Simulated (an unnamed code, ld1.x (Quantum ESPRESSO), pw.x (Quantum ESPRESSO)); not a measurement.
From atom to crystal: TM potential for bromine (Br)

- Element: Br
- Generator: ld1.x (Quantum ESPRESSO) 7.5
- Type: norm-conserving Troullier–Martins (Kleinman–Bylander form)
- Functional: PBE
- Relativity: scalar-relativistic
- Frozen core: [Ar] 3d10
- Valence charge: 7
- Reference configuration: 4s2 4p5
- Partial waves: 4s (bound): rc 1.40 bohr; 4p (bound): rc 1.80 bohr; 4d channel at 0.4 Ry: rc 1.70 bohr
- Local potential: all-electron potential smoothed inside 1.20 bohr (lloc = -1)
- Core correction: Bessel-smoothed model core, default radius (core density twice the valence density)

Atomic tests: cutoffs needed: 30 Ry and 60 Ry (the cutoffs (Ry, on a coarse ladder) from which the occupation-weighted sum of valence levels, in a spherical-Bessel basis at the reference potential, stays within 10 and 1 mRy of its value at 400 Ry); ghost test: ghost state, extra bound levels that the all-electron valence spectrum of the same l lacks: s at -14.6 eV; a true bound ghost makes a file unfit for plane-wave use (spherical-Bessel basis up to 400 Ry, 20 bohr box); largest excitation error: +188 meV (all-electron minus pseudo) for 4s2 4p2, out of 7 test configurations.

Crystal test: diamond Br in pw.x 7.5, no spin, 8³ k-points, Fermi–Dirac smearing 0.01 Ry, cutoffs 75/300 Ry. The reference is all-electron LAPW (unnamed code) with the same functional, mesh and smearing; V0 and B0 come from Birch–Murnaghan fits to the pressures at five volumes. Errors are pseudo minus all-electron; Δ is the rms difference of the E(V) curves that follow from these fits, minima aligned, over ±6 % about the mean V0. Mesh and smearing are coarse, so the numbers serve the comparison and aren't converged zero-temperature values; the lattice is a test structure that the element need not adopt.

```csv
V (Å³/atom),P all-electron (GPa),P pseudo (GPa)
41.738,0.80,-2.33
42.837,0.37,-2.60
43.935,0.00,-2.83
45.033,-0.31,-3.01
46.132,-0.58,-3.15
```

All-electron: a0 = 7.058 Å (V0 = 43.94 Å³/atom), B0 = 13.6 GPa.

Pseudopotential: mean pressure error (GPa): -2.84. The pressure does not cross zero within the volumes sampled, so no fit is given. This is a poor potential for the solid. Note: ghost state, extra bound levels that the all-electron valence spectrum of the same l lacks: s at -14.6 eV. A true bound ghost makes a file unfit for plane-wave use.

Q: At the middle volume, how do free energy and pressure move when the wave cutoff is lowered (ecutrho kept at four times it)?

A:

| cutoff (Ry) | shift of F (meV/atom) | shift of P (GPa) |
| --- | --- | --- |
| 34 | +1310.7 | +2.02 |

Input at the middle volume:

```
&control
  calculation='scf', prefix='x', pseudo_dir='./', outdir='./tmp', tstress=.true., disk_io='low'
/
&system
  ibrav=0, nat=2, ntyp=1, ecutwfc=75, ecutrho=300, nbnd=15,
  occupations='smearing', smearing='fd', degauss=0.01
/
&electrons
  conv_thr=1e-09, mixing_beta=0.4, electron_maxstep=70
/
ATOMIC_SPECIES
Br 1.0 Br.UPF
CELL_PARAMETERS angstrom
  0.00000000 3.52860905 3.52860905
  3.52860905 0.00000000 3.52860905
  3.52860905 3.52860905 0.00000000
ATOMIC_POSITIONS crystal
Br 0.0000 0.0000 0.0000
Br 0.2500 0.2500 0.2500
K_POINTS automatic
8 8 8 0 0 0
```

```bash
pw.x < Br.scf.in > Br.scf.out
```

Lines of the output:

```
Message from routine setup:
     using ibrav=0 with symmetry is DISCOURAGED, use correct ibrav instead
     lattice parameter (alat)  =       9.4301  a.u.
     unit-cell volume          =     592.9762 (a.u.)^3
     number of electrons       =        14.00
     number of Kohn-Sham states=           15
     kinetic-energy cutoff     =      75.0000  Ry
     charge density cutoff     =     300.0000  Ry
     scf convergence threshold =      1.0E-09
     Exchange-correlation= PBE
     number of k points=    29  Fermi-Dirac smearing, width (Ry)=  0.0100
     iteration #  1     ecut=    75.00 Ry     beta= 0.40
     total energy              =    -109.17216842 Ry
     estimated scf accuracy    <       9.22616346 Ry
     iteration #  2     ecut=    75.00 Ry     beta= 0.40
     total energy              =    -113.30397642 Ry
     estimated scf accuracy    <       2.16194184 Ry
     iteration #  3     ecut=    75.00 Ry     beta= 0.40
     total energy              =    -112.89520671 Ry
     estimated scf accuracy    <       0.94912193 Ry
     iteration #  4     ecut=    75.00 Ry     beta= 0.40
     total energy              =    -112.74245160 Ry
     estimated scf accuracy    <       0.39429032 Ry
     iteration #  5     ecut=    75.00 Ry     beta= 0.40
     total energy              =    -112.75245506 Ry
     estimated scf accuracy    <       0.82400363 Ry
     iteration #  6     ecut=    75.00 Ry     beta= 0.40
     total energy              =    -112.77200902 Ry
     estimated scf accuracy    <       0.01237262 Ry
     iteration #  7     ecut=    75.00 Ry     beta= 0.40
     total energy              =    -112.22923041 Ry
     estimated scf accuracy    <      10.41393940 Ry
     iteration #  8     ecut=    75.00 Ry     beta= 0.40
     total energy              =    -112.80847180 Ry
     estimated scf accuracy    <       0.25678415 Ry
     [... 25 iterations left out ...]
     iteration # 34     ecut=    75.00 Ry     beta= 0.40
     total energy              =    -112.78083738 Ry
     estimated scf accuracy    <       0.00036040 Ry
     iteration # 35     ecut=    75.00 Ry     beta= 0.40
     total energy              =    -112.78082577 Ry
     estimated scf accuracy    <       0.00033701 Ry
     iteration # 36     ecut=    75.00 Ry     beta= 0.40
     total energy              =    -112.78082488 Ry
     estimated scf accuracy    <       0.00004122 Ry
     iteration # 37     ecut=    75.00 Ry     beta= 0.40
     total energy              =    -112.78082760 Ry
     estimated scf accuracy    <       0.00005386 Ry
     iteration # 38     ecut=    75.00 Ry     beta= 0.40
     total energy              =    -112.78082836 Ry
     estimated scf accuracy    <       0.00000245 Ry
     iteration # 39     ecut=    75.00 Ry     beta= 0.40
     total energy              =    -112.78082841 Ry
     estimated scf accuracy    <          9.4E-09 Ry
     iteration # 40     ecut=    75.00 Ry     beta= 0.40
     total energy              =    -112.78082841 Ry
     estimated scf accuracy    <       0.00000003 Ry
     iteration # 41     ecut=    75.00 Ry     beta= 0.40
     the Fermi energy is     0.1853 ev
!    total energy              =    -112.78082841 Ry
     estimated scf accuracy    <          1.6E-10 Ry
     smearing contrib. (-TS)   =      -0.03110184 Ry
     The total energy is F=E-TS. E is the sum of the following terms:
     one-electron contribution =     -13.10334322 Ry
     hartree contribution      =      11.85435760 Ry
     xc contribution           =     -71.91631391 Ry
     ewald contribution        =     -39.58442703 Ry
     convergence has been achieved in  41 iterations
          total   stress  (Ry/bohr**3)                   (kbar)     P=      -28.29
```

The run at the middle volume (29 k-points, 41 iterations) took about 99 s on one core of a shared host (Intel(R) Xeon(R) 6975P-C, 192 threads, 378 GiB, load 101).
